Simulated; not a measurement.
**BaAg2Se2, settings compared**

Run with:

```bash
dft run input.yaml --threads 1 --pin off --max-ram 2560MiB --backend cpu --events-out ev --progress --plain --runs-dir out
```

Input:

```yaml
crystal:
  lattice:
    - [4.484693, 0.0, 0.0]
    - [-2.242346, 3.883861, 0.0]
    - [0.0, 0.0, 7.355878]
  atoms:
    - { symbol: Ba, position: [0.0, 0.0, 0.0] }
    - { symbol: Ag, position: [0.3333, 0.6667, 0.6225] }
    - { symbol: Ag, position: [0.6667, 0.3333, 0.3775] }
    - { symbol: Se, position: [0.3333, 0.6667, 0.2529] }
    - { symbol: Se, position: [0.6667, 0.3333, 0.7471] }
  symmetry: { tolerance: 0.0003 }
kpoints:
  mp_grid: { grid: [5, 5, 3], shift: [0, 0, 0] }
magnetization:
  spin_polarized: false
scf:
  occupations: { method: fermi_dirac }
hamiltonian:
  pseudopotentials: { kind: paw }
  xc: pbesol
basis:
  ecutwfc: 420
output:
  forces: true
  stress: true
  eigenvalues: true
  write_density: true
  write_potential: true
  elf: true
  volumetric_format: npy
```

Origin of the cell: a known structure type with other elements, at an estimated volume, so it need not be a known compound.

The smearing width isn't typed, so it takes its default of 0.1 eV.

Output of this run (shortened):

```
Warning: the atoms were moved onto the symmetric positions of the space group found under crystal.symmetry.tolerance 3.0e-4 (fractional; no operation is sought that the atoms, as they stand i […]
Pseudopotentials: kind: paw
Pseudopotential: Ba, paw, valence charge 10, recommended cutoff 420 eV (normal), Ba.paw
Pseudopotential: Ag, paw, valence charge 19, recommended cutoff 420 eV (normal), Ag.paw
Pseudopotential: Se, paw, valence charge 16, recommended cutoff 420 eV (normal), Se.paw
Functional definition: PBEsol
  exchange = pbesol_x
  correlation = pbesol_c
Crystal: 5 atoms, lattice volume = 128.124 Å³
Basis set: ecut = 420 eV, 2539 PW (Γ), exchange–correlation on 60×60×100 points (8 copies of the dense FFT grid, shifted against one another)
Bands: 48, of which v1, the nominal top of the filled ones, is band 40 counted from 1 (39 counted from 0)
Symmetry: 12 space group operations
Space group: P-3m1 (ITA 164), of the structure as read, at distance tolerance 1.5e-3 Å
k-points: 12 of 75
[… 9 lines left out …]
Initial density: superposition of atomic densities (neutral atoms: chi_scale 0, normalization atom), corrected by the library's trained network
Functional: x = pbesol(κ = 0.804, μ = 0.123457), c = pbesol(β = 0.046)
SCF iter   1: F=—  HF=-31759.867861 eV  Δρ=4.89e-3  dr2=3.62e-2
SCF iter   2: F=—  HF=-31759.858580 eV  Δρ=1.71e-3  dr2=5.74e-3
SCF iter   3: F=—  HF=-31759.857441 eV  Δρ=7.15e-4  dr2=9.47e-4
SCF iter   4: F=—  HF=-31759.857411 eV  Δρ=1.91e-4  dr2=6.54e-5
SCF iter   5: F=—  HF=-31759.857453 eV  Δρ=6.50e-5  dr2=8.72e-6
SCF iter   6: F=—  HF=-31759.857456 eV  Δρ=3.19e-5  dr2=2.03e-6
SCF iter   7: F=—  HF=-31759.857458 eV  Δρ=1.38e-5  dr2=3.72e-7
SCF iter   8: F=-31759.857458 eV  HF=-31759.857458 eV  Δρ=4.21e-6  dr2=5.17e-8
SCF 1 converged in 8 iterations: F = -31759.857458 eV  dr2 = 5.17e-8
SCF converged after 8 iterations
Free energy (F): -31759.857458 eV
Harris-Foulkes:  -31759.857458 eV  (|F-HF|=1.15e-9)
Internal energy: -31759.855178 eV  (E = F + TS)
E sigma→0 (E₀):  -31759.856318 eV
Entropy (-TS):   -0.002281 eV (-0.456 meV/atom)
Fermi energy:    10.293543 eV
--- Per-component energies (eV) ---
  E_band       = -1434.331474
  E_kinetic    = 1463.369653
  E_local      = -12208.387193  (includes V_loc(G=0)·N_el)
  E_nonlocal   = -957.818253
  E_hartree    = 5748.961549
  E_xc         = -740.532050
  E_vxc        = -800.088912  (∫ρ·V_xc dr)
  E_paw        = -16549.041772  (= ΣΔE_a)
  E_vpaw       = -429.314317  (= ΣTr[D̂ρ^β])
  E_aug_tail   = -0.000592  (compensation charges beyond the density's cutoff)
  E_ewald      = -8519.220332
  E_core_change = 2.813812  (= ΣΔE_core)
  E_smearing   = -0.002281  (= −TS)
  Σ components = -31759.857458   (vs F -31759.857458, Δ=0.00e0)
--- Forces (eV/Å), atoms counted from 1 ---
  atom   1  Ba     0.000000     0.000000     0.000000
  atom   2  Ag    -0.000000    -0.000000     0.024410
  atom   3  Ag     0.000000     0.000000    -0.024410
  atom   4  Se    -0.000000    -0.000000     0.234080
  atom   5  Se     0.000000     0.000000    -0.234080
  max |Σ_I F_I| component: 5.55e-17 eV/Å
--- Stress (GPa, compression-positive) ---
       -0.626906      -0.000000      -0.000000
       -0.000000      -0.626906      -0.000000
       -0.000000      -0.000000      -0.688284
  P = ⅓ Tr σ = -0.6474 GPa (-6.474 kbar)
```

The same input was run again with these changes:

1. `kpoints.mp_grid.grid` [5, 5, 3] → [2, 2, 2]; `kpoints.mp_grid.shift` [0, 0, 0] → [0.5, 0.5, 0.5]
2. `kpoints.mp_grid.grid` [5, 5, 3] → [2, 2, 2]
3. `kpoints.mp_grid.grid` [5, 5, 3] → [4, 4, 2]; `scf.lower_state_search` default → standard
4. `crystal.lattice` scaled; `scf.max_iter` default → 50

```tsv
run	end	SCF iterations	P (GPa)	max force component (eV/Å)	moment (μB)	ΔE(σ→0) (meV/atom)
base	converged	8	-0.65	0.234	–	0
1	converged	8	-0.52	0.391	–	-18.57
2	converged	8	-0.70	0.325	–	92.07
3	converged	8	-0.63	0.225	–	4.16
4	converged	21	-0.83	0.237	–	–
```

Energies are compared only where functional, datasets, charge and starting cell are the same.

Not properties of the system: run 1 (too coarse or loose: `kpoints.mp_grid.grid` = [2, 2, 2]), run 2 (too coarse or loose: `kpoints.mp_grid.grid` = [2, 2, 2]), run 3 (too coarse or loose: `kpoints.mp_grid.grid` = [4, 4, 2]), run 4 (a lattice typed in bohr).

Caveats of the base run: the k mesh is coarse if the cell is a metal.

Run 1: the k mesh keeps only part of the crystal's symmetry.

The base run ran for 5.2 s on 1 thread of Intel(R) Xeon(R) Platinum 8488C (Sapphire Rapids) (shared host), peak memory 0.48 GiB, from the program's own first density.
